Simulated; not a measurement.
Energy ranking of IrRu5 structures

Theory: DFT PBE, scalar-relativistic, plane waves, PAW. Settings: cutoff 420 eV, Γ-centred meshes spaced at most about 0.3 Å⁻¹, and about 0.25 Å⁻¹ or finer for metals (2π included), Gaussian smearing. No spin polarisation.

Energies over the elements count from the elements' standard structures at the same level, with no fitted energy shifts.

All energies are static (0 K, no zero-point motion). Larger cells and other orderings weren't all tried, so the list isn't exhaustive. The k mesh leaves some 4 meV/atom of noise in the energy of each metallic cell. These runs have no spin–orbit coupling, which can matter for Ir.

Invented guesses were relaxed alike, and ends that match in structure were merged. ΔE counts from the first row. Coordination counts all near atoms (those within 1.25 times the shortest distance at each site). The ends were matched against large subsets of the Crystallography Open Database and the Materials Project, so a missing match doesn't prove that a structure is unreported.

```csv
#,reached from,type and space group,atoms,Å³/atom,coordination,ΔE (meV/atom),gap on mesh (eV),in databases,checks
1,Ru and Ir ordered on hcp sites,P-6m2 (No. 187),6,13.9,"Ru 12, Ir 12",0,0.00,no match,-
2,Ru and Ir ordered on fcc sites,Pmmm (No. 47),6,13.9,"Ru 12, Ir 12",76,0.00,no match,no imaginary mode on a 4×2×1 q mesh
3,Ru and Ir ordered on fcc sites,P4/mmm (No. 123),6,13.9,"Ru 12, Ir 12",82,0.00,no match,-
```

The lowest: Space group P-6m2 (No. 187), hexagonal, a = 2.726 Å, c = 12.944 Å. Ru on a site of symmetry 3m is surrounded by 9 Ru at 2.64–2.73 Å and 3 Ir at 2.71 Å; Ru on a site of symmetry -6m2 has 12 Ru at 2.67–2.73 Å; Ru on a second site of symmetry 3m is surrounded by 12 Ru at 2.64–2.73 Å; around Ir lie 6 Ru at 2.71 Å and 6 Ir at 2.73 Å. Its energy over the elements is −0.02 eV/atom. The formation energy is too near zero to say whether this cell lies below the elements. An observed structure of this formula, if there is one, may be missing.

```
CELL_PARAMETERS angstrom
2.72614 0.00000 0.00000
-1.36307 2.36091 0.00000
0.00000 0.00000 12.94399
ATOMIC_POSITIONS crystal
Ru 0.33333 0.66667 0.83003
Ru 0.33333 0.66667 0.16997
Ru 0.33333 0.66667 0.50000
Ru 0.66667 0.33333 0.33383
Ru 0.66667 0.33333 0.66617
Ir 0.66667 0.33333 0.00000
```

The second: Space group Pmmm (No. 47), orthorhombic, a = 2.699 Å, b = 3.822 Å, c = 8.102 Å. Ru on a site of symmetry mm2 is surrounded by 8 Ru at 2.68–2.74 Å and 4 Ir at 2.71 Å; Ru on a second site of symmetry mm2 has 11 Ru at 2.68–2.70 Å and 1 Ir at 2.71 Å; around Ru on a site of symmetry mmm lie 12 Ru at 2.68–2.70 Å; Ir is surrounded by 2 Ir at 2.70 Å and 10 Ru at 2.71 Å. Counting all near atoms, the first and the second both have Ru 12, Ir 12. Shaken at random and relaxed again, row 2 came back. Cells without such a test can be saddle points. Some types were kept out of the candidates beforehand, so the set may lack a known form.
